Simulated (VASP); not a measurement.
# CoSi: interstitial B from one void to a neighbouring one

Wanted: the minimum-energy path in CoSi for this move: interstitial B from one void to a neighbouring one. The start is a cell from a database of measured crystal structures.

Method: PBE, spin-polarised from a ferromagnetic start; plane waves and PAW (Co, Si), in the first sound run; inputs show where later runs differ, in VASP 6.6.1.

The database entry behind the starting cell differs from later determinations by our own check (0.1 to 0.3 % short, probably kX units), so it need not match the best structure at ambient conditions.

### Step 1. The host crystal

Symmetry: P2_13, No. 198, cubic system. Conventional cell: a = 4.438 Å, b = 4.438 Å, c = 4.438 Å, α = 90.00°, β = 90.00°, γ = 90.00°. Co has 7 Si at 2.28 to 2.47 Å nearest. Nearest to Si lie 7 Co at 2.28 to 2.47 Å. Farther neighbours are not listed.

### Step 2. Relax the host

First cell and atoms are relaxed at a raised cutoff, so that later runs start from this functional's own cell.

INCAR reads:

```
SYSTEM = CoSi
PREC = Accurate
ENCUT = 350
EDIFF = 1E-06
NELM = 120
ISMEAR = 0
SIGMA = 0.1
LREAL = .FALSE.
ALGO = Normal
GGA = PE
NBANDS = 43
ISPIN = 2
MAGMOM = 2 2 2 2 0 0 0 0
LASPH = .TRUE.
LMAXMIX = 4
LORBIT = 11
LWAVE = .FALSE.
LCHARG = .FALSE.
KPAR = 3
IBRION = 2
NSW = 40
ISIF = 3
EDIFFG = -0.02
POTIM = 0.4
```

POSCAR reads:

```
CoSi
1.0
    4.4380000000      0.0000000000      0.0000000000
    0.0000000000      4.4380000000      0.0000000000
    0.0000000000      0.0000000000      4.4380000000
Co Si
4 4
Direct
    0.8600000000      0.6400000000      0.3600000000
    0.6400000000      0.3600000000      0.8600000000
    0.3600000000      0.8600000000      0.6400000000
    0.1400000000      0.1400000000      0.1400000000
    0.1570000000      0.3430000000      0.6570000000
    0.3430000000      0.6570000000      0.1570000000
    0.6570000000      0.1570000000      0.3430000000
    0.8430000000      0.8430000000      0.8430000000
```

KPOINTS reads:

```
Automatic mesh
0
Gamma
4 4 4
0 0 0
```

The projector-augmented-wave data sets are Co and Si (PBE family, release 64).

On the command line:

```console
> mpirun -np 3 vasp_std
```

Output:

```text
[banner, memory and clock lines left out]
running    3 mpi-ranks, on    1 nodes
 distrk:  each k-point on    1 cores,    3 groups
 distr:  one band on    1 cores,    1 groups

 POSCAR found type information on POSCAR CoSi
 POSCAR found :  2 types and       8 ions
 LDA part: xc-table for (Slater+PW92), standard interpolation
 POSCAR, INCAR and KPOINTS ok, starting setup
 FFT: planning ... GRIDC
 FFT: planning ... GRID_SOFT
 FFT: planning ... GRID
 WAVECAR not read
 entering main loop
       N       E                     dE             d eps       ncg     rms          rms(c)
DAV:   1     0.286167172908E+03    0.28617E+03   -0.15986E+04  1892   0.101E+03
DAV:   2    -0.363475508350E+02   -0.32251E+03   -0.29798E+03  1898   0.266E+02
DAV:   3    -0.586083275809E+02   -0.22261E+02   -0.21016E+02  2222   0.831E+01
DAV:   4    -0.592440365834E+02   -0.63571E+00   -0.63221E+00  2242   0.136E+01
DAV:   5    -0.592658176745E+02   -0.21781E-01   -0.21775E-01  2362   0.233E+00    0.298E+01
DAV:   6    -0.672427422129E+02   -0.79769E+01   -0.64792E+01  2317   0.113E+02    0.298E+01
DAV:   7    -0.546106894847E+02    0.12632E+02   -0.34896E+01  2226   0.834E+01    0.728E+00
DAV:   8    -0.548110290275E+02   -0.20034E+00   -0.26115E+00  2231   0.778E+00    0.306E+00
DAV:   9    -0.547452035593E+02    0.65825E-01   -0.16718E-01  2415   0.454E+00    0.141E+00
DAV:  10    -0.547449464509E+02    0.25711E-03   -0.13855E-02  2559   0.835E-01    0.560E-01
DAV:  11    -0.547421752141E+02    0.27712E-02   -0.20065E-03  2561   0.377E-01    0.229E-01
DAV:  12    -0.547423310548E+02   -0.15584E-03   -0.56930E-04  2287   0.230E-01    0.119E-01
DAV:  13    -0.547423366726E+02   -0.56178E-05   -0.46292E-05  2905   0.576E-02    0.486E-02
DAV:  14    -0.547423380901E+02   -0.14175E-05   -0.14444E-05  2233   0.368E-02    0.171E-02
DAV:  15    -0.547423370186E+02    0.10715E-05   -0.81597E-07  1099   0.857E-03    0.720E-03
DAV:  16    -0.547423364074E+02    0.61113E-06   -0.44705E-07  1072   0.435E-03
   1 F= -.54742336E+02 E0= -.54738080E+02  d E =-.547423E+02  mag=    -0.0001
 curvature:   0.00 expect dE= 0.000E+00 dE for cont linesearch  0.000E+00
 trial: gam= 0.00000 g(F)=  0.115E-01 g(S)=  0.196E-02 ort = 0.000E+00 (trialstep = 0.100E+01)
 search vector abs. value=  0.135E-01
 bond charge predicted
       N       E                     dE             d eps       ncg     rms          rms(c)
DAV:   1    -0.547682755070E+02   -0.25938E-01   -0.17985E+00  2294   0.677E+00    0.122E+00
DAV:   2    -0.547880737028E+02   -0.19798E-01   -0.19671E-01  2286   0.595E+00    0.137E+00
DAV:   3    -0.547537831027E+02    0.34291E-01   -0.76327E-02  2196   0.406E+00    0.242E-01
DAV:   4    -0.547532445182E+02    0.53858E-03   -0.42663E-03  2182   0.386E-01    0.811E-02
DAV:   5    -0.547531824996E+02    0.62019E-04   -0.14576E-04  2914   0.106E-01    0.374E-02
DAV:   6    -0.547531692651E+02    0.13235E-04   -0.37404E-05  2016   0.363E-02    0.930E-03
DAV:   7    -0.547531680511E+02    0.12140E-05   -0.25566E-06  1896   0.138E-02    0.468E-03
DAV:   8    -0.547531678158E+02    0.23526E-06   -0.42606E-07  1090   0.438E-03
   2 F= -.54753168E+02 E0= -.54748973E+02  d E =-.108314E-01  mag=     0.0000
[...]
3 F= -.54758876E+02 E0= -.54754768E+02  d E =-.165397E-01  mag=    -0.0000
[...]
4 F= -.54764574E+02 E0= -.54760498E+02  d E =-.569762E-02  mag=    -0.0000
[...]
5 F= -.54765022E+02 E0= -.54760960E+02  d E =-.614585E-02  mag=    -0.0000
[...]
6 F= -.54765036E+02 E0= -.54760973E+02  d E =-.615985E-02  mag=     0.0000
[...]
7 F= -.54765033E+02 E0= -.54760968E+02  d E =-.615667E-02  mag=    -0.0000
[...]
8 F= -.54765358E+02 E0= -.54761303E+02  d E =-.324911E-03  mag=     0.0000
 trial-energy change:   -0.000325  1 .order   -0.000336   -0.000434   -0.000237
 step:   1.5690(harm=  1.5690)  dis= 0.00179  next Energy=   -54.765512 (dE=-0.479E-03)
 bond charge predicted
       N       E                     dE             d eps       ncg     rms          rms(c)
DAV:   1    -0.547658832053E+02   -0.52542E-03   -0.48114E-02  2272   0.112E+00    0.198E-01
DAV:   2    -0.547664478896E+02   -0.56468E-03   -0.54360E-03  2320   0.989E-01    0.229E-01
DAV:   3    -0.547655059685E+02    0.94192E-03   -0.20671E-03  2208   0.668E-01    0.388E-02
DAV:   4    -0.547654944077E+02    0.11561E-04   -0.11501E-04  2134   0.644E-02    0.130E-02
DAV:   5    -0.547654927481E+02    0.16596E-05   -0.39876E-06  2168   0.184E-02    0.534E-03
DAV:   6    -0.547654925147E+02    0.23333E-06   -0.13233E-06  1244   0.719E-03
   9 F= -.54765493E+02 E0= -.54761449E+02  d E =-.459708E-03  mag=    -0.0000
 curvature:  -1.11 expect dE=-0.693E-04 dE for cont linesearch -0.743E-07
 trial: gam= 0.13381 g(F)=  0.198E-04 g(S)=  0.428E-04 ort = 0.760E-05 (trialstep = 0.883E+00)
 search vector abs. value=  0.801E-04
 reached required accuracy - stopping structural energy minimisation
```

The job ended after 57 s (3 MPI ranks of Intel Xeon 6975P-C (Granite Rapids), shared host; peak memory 0.56 GiB).

Lines that name or quote the potential files are left out of all logs, and their timing lines are given in words.

Parts of OUTCAR (step 2):

```text
ion  position               nearest neighbor table
   1  0.860  0.640  0.360-   5 2.28   6 2.33   7 2.33   8 2.33   7 2.47   8 2.47   6 2.47   2 2.72
                             2 2.72   4 2.72   4 2.72   3 2.72   3 2.72
   2  0.640  0.360  0.860-   6 2.28   5 2.33   7 2.33   8 2.33   5 2.47   7 2.47   8 2.47   1 2.72
                             1 2.72   3 2.72   3 2.72   4 2.72   4 2.72
   3  0.360  0.860  0.640-   7 2.28   6 2.33   5 2.33   8 2.33   6 2.47   5 2.47   8 2.47   4 2.72
                             2 2.72   2 2.72   4 2.72   1 2.72   1 2.72
   4  0.140  0.140  0.140-   8 2.28   6 2.33   7 2.33   5 2.33   6 2.47   5 2.47   7 2.47   1 2.72
                             3 2.72   3 2.72   1 2.72   2 2.72   2 2.72
   5  0.157  0.343  0.657-   1 2.28   2 2.33   3 2.33   4 2.33   3 2.47   4 2.47   2 2.47   8 2.75
                             6 2.75   6 2.75   8 2.75   7 2.75   7 2.75
   6  0.343  0.657  0.157-   2 2.28   1 2.33   3 2.33   4 2.33   1 2.47   3 2.47   4 2.47   8 2.75
                             5 2.75   5 2.75   7 2.75   7 2.75   8 2.75
   7  0.657  0.157  0.343-   3 2.28   2 2.33   1 2.33   4 2.33   2 2.47   1 2.47   4 2.47   8 2.75
                             8 2.75   5 2.75   6 2.75   6 2.75   5 2.75
   8  0.843  0.843  0.843-   4 2.28   2 2.33   3 2.33   1 2.33   2 2.47   1 2.47   3 2.47   5 2.75
                             6 2.75   7 2.75   7 2.75   5 2.75   6 2.75

  LATTYP: Found a simple cubic cell.
 ALAT       =     4.4380000000

 Subroutine GETGRP returns: Found 12 space group operations
 (whereof  3 operations were pure point group operations)

The static configuration has the point symmetry C_3 .
 The point group associated with its full space group is T   .

 Found     11 irreducible k-points:

   k-points           NKPTS =     11   k-points in BZ     NKDIM =     11   number of bands    NBANDS=     43

   dimension x,y,z NGX =    28 NGY =   28 NGZ =   28
   dimension x,y,z NGXF=    56 NGYF=   56 NGZF=   56

   ENCUT  =  350.0 eV  25.72 Ry    5.07 a.u.   6.77  6.77  6.77*2*pi/ulx,y,z

   NELECT =      52.0000    total number of electrons

 k-points in reciprocal lattice and weights: Automatic mesh
   0.00000000  0.00000000  0.00000000       0.016
   0.25000000  0.00000000  0.00000000       0.094
   0.50000000  0.00000000  0.00000000       0.047
   0.25000000  0.25000000  0.00000000       0.188
   0.50000000  0.25000000  0.00000000       0.094
  -0.25000000  0.50000000  0.00000000       0.094
   0.50000000  0.50000000  0.00000000       0.047
   0.25000000  0.25000000  0.25000000       0.125
   0.50000000  0.25000000  0.25000000       0.188
   0.50000000  0.50000000  0.25000000       0.094
   0.50000000  0.50000000  0.50000000       0.016

 average (electrostatic) potential at core
       1 -76.2873       2 -76.2873       3 -76.2873       4 -76.2873       5 -77.6001
       6 -77.6001       7 -77.6001       8 -77.6001

 E-fermi :  12.1645

 spin component 1
 k-point     1 :       0.0000    0.0000    0.0000
  band No.  band energies     occupation
    ...
     23      11.3758      1.00000
     24      11.3758      1.00000
     25      12.1496      0.58352
     26      12.1496      0.58352
     27      12.1496      0.58352
     28      14.6579      0.00000
     29      14.6579      0.00000
     30      14.6579      0.00000
     31      15.0702      0.00000
     32      15.0702      0.00000
    ...

 k-point     2 :       0.2500    0.0000    0.0000
  band No.  band energies     occupation
    ...
     22      11.2722      1.00000
     23      11.3989      1.00000
     24      11.4981      1.00000
     25      11.8442      1.00000
     26      11.9725      0.99669
     27      12.8966      0.00000
     28      13.8275      0.00000
     29      13.8462      0.00000
     30      14.0728      0.00000
     31      14.5755      0.00000
    ...

 k-point     3 :       0.5000    0.0000    0.0000
  band No.  band energies     occupation
    ...
     22      11.1153      1.00000
     23      11.5069      1.00000
     24      11.5069      1.00000
     25      11.6732      1.00000
     26      11.6732      1.00000
     27      13.1622      0.00000
     28      13.1622      0.00000
     29      13.6505      0.00000
     30      13.6505      0.00000
     31      16.4360      0.00000
    ...

 k-point     4 :       0.2500    0.2500    0.0000
  band No.  band energies     occupation
    ...
     22      11.0367      1.00000
     23      11.3026      1.00000
     24      11.4887      1.00000
     25      11.6510      1.00000
     26      11.9950      0.99175
     27      12.9436      0.00000
     28      13.8083      0.00000
     29      14.1257      0.00000
     30      14.2392      0.00000
     31      14.6144      0.00000
    ...

 k-point     5 :       0.5000    0.2500    0.0000
  band No.  band energies     occupation
    ...
     22      10.9043      1.00000
     23      11.3010      1.00000
     24      11.3010      1.00000
     25      11.7577      1.00000
     26      11.7577      1.00000
     27      13.3425      0.00000
     28      13.3425      0.00000
     29      14.3541      0.00000
     30      14.3541      0.00000
     31      14.8552      0.00000
    ...

 k-point     6 :      -0.2500    0.5000    0.0000
  band No.  band energies     occupation
    ...
     22      10.9132      1.00000
     23      11.3425      1.00000
     24      11.3425      1.00000
     25      11.8371      1.00000
     26      11.8371      1.00000
     27      13.0398      0.00000
     28      13.0398      0.00000
     29      14.4650      0.00000
     30      14.4650      0.00000
     31      14.9578      0.00000
    ...

  Total        0.0544015      0.0544015      0.0544015     -0.0000000      0.0000000      0.0000000
  in kB        1.0045597      1.0045597      1.0045597     -0.0000000      0.0000000      0.0000000
  external PRESSURE =       1.0045597 kB  Pullay stress =       0.0000000 kB

  energy-cutoff  :      350.00
  volume of cell :       86.77
      direct lattice vectors                 reciprocal lattice vectors
     4.427059491  0.000000000  0.000000000     0.225883569  0.000000000  0.000000000
    -0.000000000  4.427059491  0.000000000    -0.000000000  0.225883569  0.000000000
     0.000000000  0.000000000  4.427059491     0.000000000  0.000000000  0.225883569

 POSITION                                       TOTAL-FORCE (eV/Angst)
 -----------------------------------------------------------------------------------
      3.78422      2.85637      1.57069         0.001829     -0.001829      0.001829
      2.85637      1.57069      3.78422        -0.001829      0.001829      0.001829
      1.57069      3.78422      2.85637         0.001829      0.001829     -0.001829
      0.64284      0.64284      0.64284        -0.001829     -0.001829     -0.001829
      0.69439      1.51914      2.90792        -0.006271      0.006271     -0.006271
      1.51914      2.90792      0.69439         0.006271     -0.006271     -0.006271
      2.90792      0.69439      1.51914        -0.006271     -0.006271      0.006271
      3.73267      3.73267      3.73267         0.006271      0.006271      0.006271
 -----------------------------------------------------------------------------------
    total drift:                                0.000001      0.000001      0.000000

  FREE ENERGIE OF THE ION-ELECTRON SYSTEM (eV)
  ---------------------------------------------------
  free  energy   TOTEN  =       -54.7654925147 eV

  energy  without entropy=      -54.7574054075  energy(sigma->0) =      -54.76144896

 reached required accuracy - stopping structural energy minimisation

 total charge
# of ion       s       p       d       tot
------------------------------------------
    1        0.438   0.619   7.557   8.615
    2        0.438   0.619   7.557   8.615
    3        0.438   0.619   7.557   8.615
    4        0.438   0.619   7.557   8.615
    5        0.725   0.886   0.000   1.611
    6        0.725   0.886   0.000   1.611
    7        0.725   0.886   0.000   1.611
    8        0.725   0.886   0.000   1.611
--------------------------------------------------
tot          4.653   6.019  30.230  40.903

 magnetization (x)
# of ion       s       p       d       tot
------------------------------------------
    1       -0.000  -0.000  -0.000  -0.000
    2       -0.000  -0.000  -0.000  -0.000
    3       -0.000  -0.000  -0.000  -0.000
    4       -0.000  -0.000  -0.000  -0.000
    5       -0.000  -0.000   0.000  -0.000
    6       -0.000  -0.000   0.000  -0.000
    7       -0.000  -0.000   0.000  -0.000
    8       -0.000  -0.000   0.000  -0.000
--------------------------------------------------
tot         -0.000  -0.000  -0.000  -0.000

[... 1 further part left out ...]
```

CONTCAR:

```
CoSi
   1.00000000000000
     4.4270594911736119    0.0000000000000000    0.0000000000000000
    -0.0000000000000000    4.4270594911736119    0.0000000000000000
     0.0000000000000000    0.0000000000000000    4.4270594911736119
  Co              Si
     4     4
Direct
     0.8547926202507173    0.6452073797492827    0.3547926202507173
     0.6452073797492827    0.3547926202507173    0.8547926202507173
     0.3547926202507173    0.8547926202507173    0.6452073797492827
     0.1452073797492827    0.1452073797492827    0.1452073797492827
     0.1568520922406718    0.3431479077593282    0.6568520922406719
     0.3431479077593282    0.6568520922406719    0.1568520922406718
     0.6568520922406719    0.1568520922406718    0.3431479077593282
     0.8431479077593281    0.8431479077593281    0.8431479077593281
```

The moments of the start collapse, so the state is non-magnetic; other starts or orders were not tried. The k-mesh is coarse for a metal. The run keeps the 12 symmetry operations of its start, so it cannot find a distortion of lower symmetry.

Relaxation path:

```csv
step,energy less that of the first step (eV),largest force (eV/Å),pressure (GPa),volume (Å³)
1,0.0000,0.2711,-0.67,87.41
2,-0.0108,0.2114,0.26,86.95
3,-0.0165,0.1289,1.53,86.35
4,-0.0222,0.0516,0.27,86.76
5,-0.0227,0.0478,-0.28,86.94
6,-0.0227,0.0482,-0.28,86.92
7,-0.0227,0.0486,-0.21,86.90
8,-0.0230,0.0315,-0.08,86.84
9,-0.0232,0.0109,0.10,86.77
```

```csv
"conventional cell, symmetrised",before,after,change
a (Å),4.438,4.427,-0.2 %
b (Å),4.438,4.427,-0.2 %
c (Å),4.438,4.427,-0.2 %
volume (Å³/atom),10.93,10.85,-0.7 %
```

The atoms that moved most (Å, as changes of fractional coordinates times the final cell):

```csv
atom,dx,dy,dz,length
Co4,0.023,0.023,0.023,0.040
Co1,-0.023,0.023,-0.023,0.040
Co2,0.023,-0.023,-0.023,0.040
Co3,-0.023,-0.023,0.023,0.040
```

The relaxed structure:

```xyz
8
Lattice="4.4271 0.0000 0.0000 0.0000 4.4271 0.0000 0.0000 0.0000 4.4271" Properties=species:S:1:pos:R:3 pbc="T T T"
Co    3.7842    2.8564    1.5707
Co    2.8564    1.5707    3.7842
Co    1.5707    3.7842    2.8564
Co    0.6428    0.6428    0.6428
Si    0.6944    1.5191    2.9079
Si    1.5191    2.9079    0.6944
Si    2.9079    0.6944    1.5191
Si    3.7327    3.7327    3.7327
```

This step gave:

```yaml
electronic_cycles: 66
electrons: 52
free_energy_toten: -54.7655 eV
energy_at_zero_smearing: -54.7614 eV
fermi_energy: 12.16 eV
labelled_metallic_from_the_levels_on_this_mesh: yes
```

The spin moment in the PAW sphere vanishes on all atoms.

The run ended after 9 ionic steps, 0.023 eV below its first step, once forces and stress met EDIFFG = -0.02.

(Part 1 of 4 ends here.)

[Lines on the potential files, build, host, timing and source positions are cut from VASP's logs without a mark.]

[Logs are printed without paths, hosts, clocks, repeated set-up lines and the standing remarks that a program may print on its own settings, such as how far it seeks lower states.]

[Hosts, paths, dates, database ids (printed as entryN), source tags and the programs' standing remarks are cut or masked in the printed files.]

[Runs that stopped without an error message from VASP are left out.]
